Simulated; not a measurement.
## Equation of state of scandium, omega (AlB2-type)

All numbers below come from an electronic-structure code, DFT, PBE, plane waves (420 eV) with PAW, scalar-relativistic.

The cell is scaled uniformly from the relaxed one, with fractional coordinates and shape fixed. Energies are extrapolated to zero smearing, pressures are those at the given smearing. Magnetic state: spin not included.

```csv
V (Å³/atom),E − E₀ (meV/atom),P (GPa)
21.604,66.3,8.26
22.586,26.9,5.02
23.568,5.8,2.29
24.550,0.0,0.00
25.532,7.2,-1.93
26.514,25.3,-3.55
27.495,52.5,-4.91
```

Question: Fit a third-order Birch-Murnaghan equation.

Answer: V₀ = 24.47 Å³/atom, B₀ = 53 GPa, B₀′ = 3.3.

Timing: 7 timed runs behind this (PBE equation of state) took 6.3 to 9.4 s of wall time each (median 7.4 s), on one thread of Intel Xeon Platinum 8259CL (Skylake/Cascade Lake). Shared hosts; development build.
